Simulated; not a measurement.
## Formation energy of LaF3 (Na3As-type structure)

Computed with an electronic-structure code (plane waves, PAW, 500 eV cutoff): r²SCAN, scalar-relativistic, no spin polarisation, 6×6×4 k-mesh, Gaussian smearing of 0.05 eV; PAW files: the program's generated set soft_2.

The start was a prototype's sites filled with these elements; the Crystallography Open Database holds the compound in this structure.

The structure is hexagonal, space group P6_3/mmc (No. 194). The conventional cell has a = 4.159 Å, b = 4.159 Å, c = 7.341 Å, α = 90.00°, β = 90.00°, γ = 120.00°. La (site symmetry -6m2) is surrounded by 11 F at 2.40 to 2.71 Å. F (site symmetry -6m2) has 3 La at 2.40 Å and 6 F at 2.71 Å as nearest neighbours. F (site symmetry 3m) is surrounded by 4 La at 2.42 to 2.71 Å and 7 F at 2.50 to 2.71 Å. (Neighbours are counted to 15 % beyond the shortest distance.)

The elements were computed in their standard states (gases as isolated molecules) with the same datasets, cutoff and functional. Absolute energies hang on the potentials; compare differences alone.

Energy of the relaxed cell (8 atoms, smearing extrapolated to zero): -17406.400 eV. Elements, in eV/atom: La -6264.678, F -806.856.

Question: What is the formation energy?

Answer: [-17406.400 − (2 × -6264.678 + 6 × -806.856)] / 8 = -4.49 eV/atom, or -433 kJ per mole of atoms.

The value is for 0 K, without zero-point energy and without any correction for the binding of gas molecules. Uncorrected semilocal values for oxides, chalcogenides and halides often miss by tenths of an eV an atom. A negative value shows stability against the elements alone, not against other compounds or structures.

Bader charges against formal ones: La +2.41 (+3), F −0.80 (−1). The cations give up 80 % of the formal charge; Bader charges stay under formal ones because the anions' density reaches into the cations' basins, though a share this high marks a strongly ionic bond.

Formal charges La³⁺, F⁻ balance and leave closed shells on every ion, so a band insulator is expected, and the gap is 6.76 eV.

Semilocal functionals underestimate band gaps, commonly by a third or more. For elements this heavy, spin–orbit coupling would shift levels and gaps; it isn't included here.

The r2SCAN single point behind this (8 atoms in its input) took 19 s on 4 threads of Intel Xeon 6975P-C (Granite Rapids), with a peak memory of 0.99 GiB. The command was `dft run input.yaml --threads 4 --pin off --max-ram 8192MiB --backend cpu --events-out ev --progress --plain --runs-dir out`. The host was shared, and the program was a development build.
